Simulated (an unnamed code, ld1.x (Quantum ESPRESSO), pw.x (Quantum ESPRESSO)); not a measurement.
# Li: does the TM potential hold in the solid?

* Element: lithium (Li)
* Generator: ld1.x (Quantum ESPRESSO) 7.5
* Type: norm-conserving Troullier–Martins (Kleinman–Bylander form)
* Functional: PBE
* Relativity: scalar-relativistic
* Frozen core: [He]
* Valence charge: 1
* Reference configuration: 2s1 2p0
* Partial waves: 2s (bound): rc 2.25 bohr; 2p (bound, empty): rc 4.20 bohr
* Local potential: all-electron potential smoothed inside 2.20 bohr (lloc = -1)
* Core correction: Bessel-smoothed model core inside 1.20 bohr

Crystal test: bcc Li in pw.x 7.5, no spin, 13³ k-points, Fermi–Dirac smearing 0.01 Ry, cutoffs 50/200 Ry. The lattice is a test structure that the element need not adopt, and mesh and smearing are coarse.

pw.x input:

```
&control
  calculation='scf', prefix='x', pseudo_dir='./', outdir='./tmp', tstress=.true., disk_io='low'
/
&system
  ibrav=0, nat=1, ntyp=1, ecutwfc=50, ecutrho=200, nbnd=7,
  occupations='smearing', smearing='fd', degauss=0.01
/
&electrons
  conv_thr=1e-09, mixing_beta=0.4, electron_maxstep=70
/
ATOMIC_SPECIES
Li 1.0 Li.UPF
CELL_PARAMETERS angstrom
  -1.72048458 1.72048458 1.72048458
  1.72048458 -1.72048458 1.72048458
  1.72048458 1.72048458 -1.72048458
ATOMIC_POSITIONS crystal
Li 0.0000 0.0000 0.0000
K_POINTS automatic
13 13 13 0 0 0
```

```bash
pw.x < Li.scf.in > Li.scf.out
```

Q: How does the run end?

A: It converges; the pressure is -0.55 GPa against -0.05 GPa from all-electron LAPW. The largest radius (4.20 bohr) exceeds half the bond length (2.82 bohr), so the spheres overlap, which is one possible source of error among others. This is a poor potential for the solid. The log shows:

```
Message from routine setup:
     using ibrav=0 with symmetry is DISCOURAGED, use correct ibrav instead
     lattice parameter (alat)  =       5.6313  a.u.
     unit-cell volume          =     137.4703 (a.u.)^3
     number of electrons       =         1.00
     number of Kohn-Sham states=            7
     kinetic-energy cutoff     =      50.0000  Ry
     charge density cutoff     =     200.0000  Ry
     scf convergence threshold =      1.0E-09
     Exchange-correlation= PBE
     number of k points=    84  Fermi-Dirac smearing, width (Ry)=  0.0100
     iteration #  1     ecut=    50.00 Ry     beta= 0.40
     total energy              =      -1.48883906 Ry
     estimated scf accuracy    <       0.00037541 Ry
     iteration #  2     ecut=    50.00 Ry     beta= 0.40
     total energy              =      -1.48879050 Ry
     estimated scf accuracy    <       0.00013265 Ry
     iteration #  3     ecut=    50.00 Ry     beta= 0.40
     total energy              =      -1.48879116 Ry
     estimated scf accuracy    <          3.3E-09 Ry
     iteration #  4     ecut=    50.00 Ry     beta= 0.40
     the Fermi energy is     0.4857 ev
!    total energy              =      -1.48879116 Ry
     estimated scf accuracy    <          1.4E-10 Ry
     smearing contrib. (-TS)   =      -0.00212503 Ry
     The total energy is F=E-TS. E is the sum of the following terms:
     one-electron contribution =       0.41651927 Ry
     hartree contribution      =       0.00140750 Ry
     xc contribution           =      -1.34492516 Ry
     ewald contribution        =      -0.55966774 Ry
     convergence has been achieved in   4 iterations
          total   stress  (Ry/bohr**3)                   (kbar)     P=       -5.49
```

One of the runs behind this took 1.5 s on one thread of Intel Xeon Platinum 8488C. The host was shared, so the time is rough.
